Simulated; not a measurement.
Level of theory: DFT PBE, scalar-relativistic, plane waves, PAW. All cells share a 420 eV cutoff and Γ-centred k meshes spaced at most about 0.3 Å⁻¹ (about 0.25 or finer for metals, 2π included). No spin polarisation.

Temperature and zero-point effects are left out.

Compare these two cells of CdSb3O, each relaxed at this level.

A.

```
CELL_PARAMETERS angstrom
6.24301 0.00000 0.00000
-3.12150 5.40660 0.00000
0.00000 0.00000 3.92907
ATOMIC_POSITIONS crystal
Cd 0.00000 0.00000 0.50000
Sb 0.50000 0.00000 0.00000
Sb 0.00000 0.50000 0.00000
Sb 0.50000 0.50000 0.00000
O 0.00000 0.00000 0.00000
```

B.

```
CELL_PARAMETERS angstrom
4.85549 0.00000 0.00000
0.00000 4.85549 0.00000
0.00000 0.00000 4.85549
ATOMIC_POSITIONS crystal
Cd 0.00000 0.00000 0.00000
Sb 0.00000 0.50000 0.50000
Sb 0.50000 0.00000 0.50000
Sb 0.50000 0.50000 0.00000
O 0.50000 0.50000 0.50000
```

Question: Which is lower in energy, and by how much?

Answer: B is lower, by 151 meV/atom. A has space group P6/mmm (No. 191), 26.5 Å³/atom and no gap on its mesh; B has the antiperovskite type, space group Pm-3m (No. 221), 22.9 Å³/atom and no gap. Counting Cd or Sb atoms around O (for each partner element, those within 1.25 times its shortest distance or 1.15 times the sum of covalent radii, where it is the nearest in units of that sum or under 1.3; the shortest distance is added where it is long for a bond), A has O 2 and B has O 6 from 2.4 Å. Even the lower one lies +0.05 eV/atom against the reference forms of the elements (uncorrected), a margin that errors in the energy of the gaseous reference can exceed. In A, Cd is surrounded by 2 O at 1.96 Å and 12 Sb at 3.69 Å; around Sb lie 4 Sb at 3.12 Å, 2 O at 3.12 Å, 4 Cd at 3.69 Å and 2 Sb at 3.93 Å; around O lie 2 Cd at 1.96 Å and 6 Sb at 3.12 Å. In B, around Cd lie 12 Sb at 3.43 Å; Sb is surrounded by 2 O at 2.43 Å, 4 Cd at 3.43 Å and 8 Sb at 3.43 Å; O is surrounded by 6 Sb at 2.43 Å. Both come from invented guesses. The lowest form computed isn't among them: it has space group P4/mmm (No. 123), 26.0 Å³/atom and lies 60 meV/atom below the best shown.

Weakly bound directions are ill-defined at this level, which has no dispersion term (P6/mmm), and this can change margins and order among such cells. Spin–orbit coupling, which can matter for Sb, is left out. Cells relaxed within their symmetry can be saddle points. Some structure types and database cells were kept out of the candidates from the start, so a known form may be missing.
